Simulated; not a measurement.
**Structure optimisation: iron, simple cubic**

Level of theory: DFT, LDA (PW92), plane waves (420 eV) with PAW, scalar-relativistic. (PAW data from PBE, frozen cores regenerated.)

k-point mesh 12×12×12, Fermi-Dirac smearing 0.05 eV, starting moments 2.50, -2.50 μB. Cell and atoms relax.

Starting structure:

```yaml
crystal:
  lattice:
    - [0.0, 2.3342634294, 2.3342634294]
    - [2.3342634294, 0.0, 2.3342634294]
    - [2.3342634294, 2.3342634294, 0.0]
  atoms:
    - { symbol: Fe, position: [0.0, 0.0, 0.0], spin: 2.5 }
    - { symbol: Fe, position: [0.5, 0.5, 0.5], spin: -2.5 }
hamiltonian:
  xc: lda
  pseudopotentials:
    kind: paw
    paw:
      Fe: "pseudopotentials/Fe.paw"
basis:
  ecutwfc: 420
  fft_grid_basis: typed
kpoints:
  mp_grid: { grid: [12, 12, 12], shift: [0, 0, 0] }
magnetization:
  spin_polarized: true
scf:
  occupations: { method: fermi_dirac, width: 0.05 }
relax:
  max_steps: 60
  f_tol: 0.01
  cell: {}
```

Problem. The pressure at the start is -28.7 GPa. By how much does the volume change?

Solution. From 12.72 to 10.81 Å³ per atom, -15.0 %. The final cell has a = 2.211 Å.

Problem. How much energy does the relaxation gain?

Solution. 198.3 meV per atom.

Problem. Which magnetic state does it end in?

Solution. non-magnetic.

The run behind this (2 atoms in its input) took 21 s (wall time) on 2 threads of AMD EPYC 7R43 (Zen 3). The host was shared with other jobs. The program was a development build.
